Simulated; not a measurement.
# Ag vacancy in GdAg

Level of theory: PBEsol, collinear spin, scalar-relativistic; plane waves to 420 eV (PAW set soft_2), k-mesh 4×4×4.

The relaxed host crystal (no gap at this level of theory):

```
CELL_PARAMETERS angstrom
3.60859 0.00000 0.00000
0.00000 3.60859 0.00000
0.00000 0.00000 3.60859
ATOMIC_POSITIONS crystal
Gd 0.00000 0.00000 0.00000
Ag 0.50000 0.50000 0.50000
```

Supercell of 16 atoms, rows of the matrix [[0,0,2],[0,-2,1],[2,0,1]] times the cell vectors; Ag vacancy at (0.500, 0.500, 0.500) in fractions of the cell above. Atoms are relaxed at the host's cell. The cell loses 1 of its 8 Ag, so this is a heavily defective crystal.

Nearest atoms to the empty Ag site: in the perfect crystal Gd 3.12 Å, Gd 3.12 Å, Gd 3.12 Å, Gd 3.12 Å, Gd 3.12 Å, Gd 3.12 Å, Gd 3.12 Å, Gd 3.12 Å; relaxed Gd 3.10 Å, Gd 3.10 Å, Gd 3.10 Å, Gd 3.10 Å, Gd 3.10 Å, Gd 3.10 Å, Gd 3.10 Å, Gd 3.10 Å.

```json
{"charge": "0", "moment of the cell (μB)": "58.01", "gap of the cell on the mesh (eV)": "0.00"}
```

At charge 0 the unpaired electrons sit on atoms with moments (μB): 8 Gd of 7.02.

Formation energy of the neutral defect: 1.39 eV, taking atoms from and to the elements' standard states (no corrections for gases), so it belongs to those chemical potentials alone.

Caveats: Gd without a U keeps its half-filled shell, but its 4f levels lie too near the Fermi level; open f or d shells may hold a state above the lowest; small supercell, so energies and levels can be off by tenths of an eV; the atoms kept the symmetry of the start, so a distorted state could lie lower.

Wall times, where recorded: PBEsol cell relaxation (2 atoms), 6.7 s; PBEsol single point (16 atoms), 47 s; PBEsol relaxation (15 atoms), 1.7 min. They ran on 8 threads of Arm Neoverse V1. Launch command: `dft run input.yaml --threads 8 --pin off --max-ram 14336MiB --backend cpu --events-out ev --progress --plain --runs-dir out`. Each time covers all that its run computed. The machines were shared, so the times are rough. The program was a development build.
